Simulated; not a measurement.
Method: DFT PBE, scalar-relativistic, plane waves, PAW. Plane waves to 420 eV, a 14×14×6 mesh through Γ for the 8-atom cell and 0.10 eV Gaussian smearing; collinear spin.

The zero of energy is the elements' standard structures at the same level (N₂ as a molecule); no fitted shifts are applied.

Q: Suggest a trial structure for a tetragonal metal made of Al, Cr and N, with a formation energy near −0.97 eV/atom, about 9 Å³ per atom and a net moment near 0.4 μB per atom, in a cell of 8 atoms. Its symmetry should be P4/mmm (No. 123).

A: Al₃CrN₄, space group P4/mmm (No. 123). Around Al on a site of symmetry 4/mmm lie 6 N at 2.02–2.05 Å; around Al on a site of symmetry 4mm lie 6 N at 2.04–2.06 Å; around Cr lie 6 N at 2.05–2.08 Å; N on a site of symmetry 4mm has 5 Al at 2.02–2.05 Å and 1 Cr at 2.08 Å; 2 more sites not described.

```cif
data_structure
_symmetry_space_group_name_H-M 'P4/mmm'
_symmetry_Int_Tables_number 123
_cell_length_a 2.9020
_cell_length_b 2.9020
_cell_length_c 8.1962
_cell_angle_alpha 90.000
_cell_angle_beta 90.000
_cell_angle_gamma 90.000
_cell_volume 69.02
loop_
_atom_site_label
_atom_site_type_symbol
_atom_site_symmetry_multiplicity
_atom_site_Wyckoff_symbol
_atom_site_fract_x
_atom_site_fract_y
_atom_site_fract_z
_atom_site_occupancy
Al1 Al 1 a 0.00000 0.00000 0.00000 1
Al2 Al 2 h 0.50000 0.50000 0.24898 1
Cr1 Cr 1 b 0.00000 0.00000 0.50000 1
N1 N 2 g 0.00000 0.00000 0.24626 1
N2 N 1 d 0.50000 0.50000 0.50000 1
N3 N 1 c 0.50000 0.50000 0.00000 1
```

| Property | Result |
| --- | --- |
| Volume per atom | 8.63 Å³ |
| Density | 4.55 g/cm³ |
| Energy over the elements | −0.97 eV/atom |
| Gap on the 14×14×6 mesh of the 8-atom cell | 0 eV (a metal) |
| Net moment per atom | 0.36 μB |
| Moment by site | Cr 2.3 μB |

The cell was found from a structure generator's guess, not taken from experiment. The answer needn't be unique; the calculation gave this one.

Another magnetic order may lie lower. Symmetry constrained the relaxation, so the result can be a saddle point. Site moments count only spheres around the atoms; the net moment includes the space between them.

Wall times with 8 atoms in the input, where recorded: PBE single point, 14 s; PBE cell relaxation (2 runs), 67 s to 3 min each. They ran on one thread of Intel Xeon Platinum 8259CL (Skylake/Cascade Lake). Launch command: `dft run input.yaml --threads 1 --pin off --max-ram 2560MiB --backend cpu --events-out ev --progress --plain --runs-dir out`. The times give a sense of scale, and aren't a controlled comparison. The hosts were shared, so the times are rough. The program was a development build.
